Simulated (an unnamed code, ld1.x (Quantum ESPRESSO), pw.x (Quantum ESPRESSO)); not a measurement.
Ra: does the TM potential hold in the solid?

- Element: radium (Ra)
- Generator: ld1.x (Quantum ESPRESSO) 7.5
- Type: norm-conserving Troullier–Martins (Kleinman–Bylander form)
- Functional: PBE
- Relativity: scalar-relativistic
- Frozen core: [Rn]
- Valence charge: 2
- Reference configuration: 6d0 7s1.5 7p0.5
- Partial waves: 7p (bound): rc 4.20 bohr; 6d (bound, empty): rc 4.20 bohr; 7s (bound): rc 3.30 bohr
- Local potential: the s channel
- Core correction: none

Atomic tests: cutoffs needed: 6 Ry and 12 Ry (the cutoffs (Ry, on a coarse ladder) from which the occupation-weighted sum of valence levels, in a spherical-Bessel basis at the reference potential, stays within 10 and 1 mRy of its value at 400 Ry); ghost test: no extra level below or beside the all-electron valence levels (p, d, s, f tested) (spherical-Bessel basis up to 400 Ry, 20 bohr box); largest excitation error: +218 meV (all-electron minus pseudo) for 6d1 7s0 7p0, out of 7 test configurations.

Crystal test: bcc Ra in pw.x 7.5, no spin, 9³ k-points, Fermi–Dirac smearing 0.01 Ry, cutoffs 35/140 Ry. The reference is all-electron LAPW (unnamed code) with the same functional, mesh and smearing; V0 and B0 come from Birch–Murnaghan fits to the pressures at five volumes. Errors are pseudo minus all-electron; Δ is the rms difference of the E(V) curves that follow from these fits, minima aligned, over ±6 % about the mean V0. Mesh and smearing are coarse, so the numbers serve the comparison and aren't converged zero-temperature values; the lattice is a test structure that the element need not adopt.

| V (Å³/atom) | P all-electron (GPa) | P pseudo (GPa) |
| --- | --- | --- |
| 64.820 | 0.81 | 0.45 |
| 66.526 | 0.56 | 0.26 |
| 68.232 | 0.34 | 0.08 |
| 69.938 | 0.13 | -0.07 |
| 71.644 | -0.05 | -0.22 |

All-electron: a0 = 5.221 Å (V0 = 71.15 Å³/atom), B0 = 7.5 GPa.

Pseudopotential: mean pressure error (GPa): -0.26; a0 (Å): 5.171; a0 error (%): -0.96; B0 error (%): -15.0; Δ (meV/atom): 3.2. This is a poor potential for the solid. The logarithmic derivative shows an extra or strongly shifted pseudo pole above the reference energy (s near 1.47 Ry).

Problem. At the middle volume, how do free energy and pressure move when the wave cutoff is lowered (ecutrho kept at four times it)?

Solution.

```
cutoff (Ry)  shift of F (meV/atom)  shift of P (GPa)
         16                   +2.8             -0.00
         21                   +1.1             -0.01
         28                   +0.3             -0.00
```

Input at the middle volume:

```
&control
  calculation='scf', prefix='x', pseudo_dir='./', outdir='./tmp', tstress=.true., disk_io='low'
/
&system
  ibrav=0, nat=1, ntyp=1, ecutwfc=35, ecutrho=140, nbnd=8,
  occupations='smearing', smearing='fd', degauss=0.01
/
&electrons
  conv_thr=1e-09, mixing_beta=0.4, electron_maxstep=70
/
ATOMIC_SPECIES
Ra 1.0 Ra.UPF
CELL_PARAMETERS angstrom
  -2.57420247 2.57420247 2.57420247
  2.57420247 -2.57420247 2.57420247
  2.57420247 2.57420247 -2.57420247
ATOMIC_POSITIONS crystal
Ra 0.0000 0.0000 0.0000
K_POINTS automatic
9 9 9 0 0 0
```

```bash
pw.x < Ra.scf.in > Ra.scf.out
```

Lines of the output:

```
Message from routine setup:
     using ibrav=0 with symmetry is DISCOURAGED, use correct ibrav instead
     lattice parameter (alat)  =       8.4256  a.u.
     unit-cell volume          =     460.4524 (a.u.)^3
     number of electrons       =         2.00
     number of Kohn-Sham states=            8
     kinetic-energy cutoff     =      35.0000  Ry
     charge density cutoff     =     140.0000  Ry
     scf convergence threshold =      1.0E-09
     Exchange-correlation= PBE
     number of k points=    35  Fermi-Dirac smearing, width (Ry)=  0.0100
     iteration #  1     ecut=    35.00 Ry     beta= 0.40
     c_bands:  1 eigenvalues not converged
     total energy              =      -1.21150419 Ry
     estimated scf accuracy    <       0.00032159 Ry
     iteration #  2     ecut=    35.00 Ry     beta= 0.40
     total energy              =      -1.21215362 Ry
     estimated scf accuracy    <       0.00014440 Ry
     iteration #  3     ecut=    35.00 Ry     beta= 0.40
     total energy              =      -1.21229283 Ry
     estimated scf accuracy    <       0.00000036 Ry
     iteration #  4     ecut=    35.00 Ry     beta= 0.40
     total energy              =      -1.21229483 Ry
     estimated scf accuracy    <       0.00000016 Ry
     iteration #  5     ecut=    35.00 Ry     beta= 0.40
     total energy              =      -1.21229513 Ry
     estimated scf accuracy    <       0.00000001 Ry
     iteration #  6     ecut=    35.00 Ry     beta= 0.40
     the Fermi energy is     1.6330 ev
!    total energy              =      -1.21229514 Ry
     estimated scf accuracy    <          9.6E-10 Ry
     smearing contrib. (-TS)   =      -0.00530541 Ry
     The total energy is F=E-TS. E is the sum of the following terms:
     one-electron contribution =       0.90320038 Ry
     hartree contribution      =       0.00281042 Ry
     xc contribution           =      -0.61677053 Ry
     ewald contribution        =      -1.49622999 Ry
     convergence has been achieved in   6 iterations
          total   stress  (Ry/bohr**3)                   (kbar)     P=        0.85
```

The run at the middle volume (35 k-points, 6 iterations) took about 2.8 s on one core of a shared host (Neoverse-V2, 96 threads, 742 GiB, load 60).
